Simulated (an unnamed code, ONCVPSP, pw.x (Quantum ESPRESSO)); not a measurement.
From atom to crystal: ONCV potential for tungsten

tungsten, optimised norm-conserving Vanderbilt (ONCV), made with ONCVPSP 4.0.1.1 (patched build) (PBEsol, scalar-relativistic). Core [Kr] 4d10 4f14 5s2, reference 5p6 5d4 6s2. Waves: 6s: rc 2.55 bohr, ncon 4, nbas 8, qcut 2.6 1/bohr, 2 projectors, debl 2.7 Ha; 5p: rc 1.85 bohr, ncon 5, nbas 9, qcut 9 1/bohr, 1 projector; 5d: rc 2.75 bohr, ncon 3, nbas 8, qcut 5 1/bohr, 2 projectors, debl 3.8 Ha. Local part: polynomial inside 1.85 bohr (lpopt 3, dvloc0 0 Ha). Core correction: Teter function, fcfact 1.5, rcfact 1.2.

Crystal test: bcc W in pw.x 7.5, no spin, 15³ k-points, Fermi–Dirac smearing 0.01 Ry, cutoffs 75/300 Ry. The reference is all-electron LAPW (unnamed code) with the same functional, mesh and smearing; V0 and B0 come from Birch–Murnaghan fits to the pressures at five volumes. Errors are pseudo minus all-electron; Δ is the rms difference of the E(V) curves that follow from these fits, minima aligned, over ±6 % about the mean V0. Mesh and smearing are coarse, so the numbers serve the comparison and aren't converged zero-temperature values; the lattice is a test structure that the element need not adopt.

All-electron: a0 = 3.155 Å (V0 = 15.70 Å³/atom), B0 = 321.1 GPa.

How far does the potential miss the all-electron equation of state?

mean pressure error (GPa): -1.73; a0 (Å): 3.149; a0 error (%): -0.18; B0 error (%): -1.2; Δ (meV/atom): 5.9. The largest radius (2.75 bohr) exceeds half the bond length (2.58 bohr), so the spheres overlap, which is one possible source of error among others. The generator flags a localised state at positive energy (s at 35 eV). Atomic configuration tests: 1 of 4 tests not solved or not reliable.

| V (Å³/atom) | P all-electron (GPa) | P pseudo (GPa) |
| --- | --- | --- |
| 14.903 | 18.56 | 16.22 |
| 15.295 | 8.81 | 6.84 |
| 15.687 | 0.22 | -1.46 |
| 16.079 | -7.35 | -8.78 |
| 16.471 | -14.00 | -15.23 |

At the middle volume, how do free energy and pressure move when the wave cutoff is lowered (ecutrho kept at four times it)?

```tsv
cutoff (Ry)	shift of F (meV/atom)	shift of P (GPa)
34	+2043.3	-45.05
45	+507.8	-24.00
60	+28.4	-2.69
```

Input at the middle volume:

```
&control
  calculation='scf', prefix='x', pseudo_dir='./', outdir='./tmp', tstress=.true., disk_io='none'
/
&system
  ibrav=0, nat=1, ntyp=1, ecutwfc=75, ecutrho=300, nbnd=14,
  occupations='smearing', smearing='fd', degauss=0.01
/
&electrons
  conv_thr=1e-09, mixing_beta=0.4, electron_maxstep=70
/
ATOMIC_SPECIES
W 1.0 W.UPF
CELL_PARAMETERS angstrom
  -1.57698163 1.57698163 1.57698163
  1.57698163 -1.57698163 1.57698163
  1.57698163 1.57698163 -1.57698163
ATOMIC_POSITIONS crystal
W 0.0000 0.0000 0.0000
K_POINTS automatic
15 15 15 0 0 0
```

```bash
pw.x < W.scf.in > W.scf.out
```

Lines of the output:

```
Message from routine setup:
     using ibrav=0 with symmetry is DISCOURAGED, use correct ibrav instead
     lattice parameter (alat)  =       5.1616  a.u.
     unit-cell volume          =     105.8611 (a.u.)^3
     number of electrons       =        12.00
     number of Kohn-Sham states=           14
     kinetic-energy cutoff     =      75.0000  Ry
     charge density cutoff     =     300.0000  Ry
     scf convergence threshold =      1.0E-09
     Exchange-correlation= PBESOL
     number of k points=   120  Fermi-Dirac smearing, width (Ry)=  0.0100
     iteration #  1     ecut=    75.00 Ry     beta= 0.40
     total energy              =     -93.46780495 Ry
     estimated scf accuracy    <       0.03154768 Ry
     iteration #  2     ecut=    75.00 Ry     beta= 0.40
     total energy              =     -93.46676343 Ry
     estimated scf accuracy    <       0.00661754 Ry
     iteration #  3     ecut=    75.00 Ry     beta= 0.40
     total energy              =     -93.46740132 Ry
     estimated scf accuracy    <       0.00028073 Ry
     iteration #  4     ecut=    75.00 Ry     beta= 0.40
     total energy              =     -93.46742016 Ry
     estimated scf accuracy    <       0.00000474 Ry
     iteration #  5     ecut=    75.00 Ry     beta= 0.40
     total energy              =     -93.46742136 Ry
     estimated scf accuracy    <       0.00000021 Ry
     iteration #  6     ecut=    75.00 Ry     beta= 0.40
     total energy              =     -93.46742139 Ry
     estimated scf accuracy    <       0.00000002 Ry
     iteration #  7     ecut=    75.00 Ry     beta= 0.40
     total energy              =     -93.46742140 Ry
     estimated scf accuracy    <          2.3E-09 Ry
     iteration #  8     ecut=    75.00 Ry     beta= 0.40
     the Fermi energy is    21.5254 ev
!    total energy              =     -93.46742140 Ry
     estimated scf accuracy    <          7.2E-11 Ry
     smearing contrib. (-TS)   =      -0.00212744 Ry
     The total energy is F=E-TS. E is the sum of the following terms:
     one-electron contribution =       0.81824596 Ry
     hartree contribution      =       7.89977822 Ry
     xc contribution           =     -14.25740027 Ry
     ewald contribution        =     -87.92591787 Ry
     convergence has been achieved in   8 iterations
          total   stress  (Ry/bohr**3)                   (kbar)     P=      -14.59
     Message from routine punch:
     Nothing written, as per user request (disk_io='none')
```

The run at the middle volume (120 k-points, 8 iterations) took about 23 s on one core of a shared host (AMD EPYC 7R43 64-Core Processor, 256 threads, 1004 GiB, load 113).
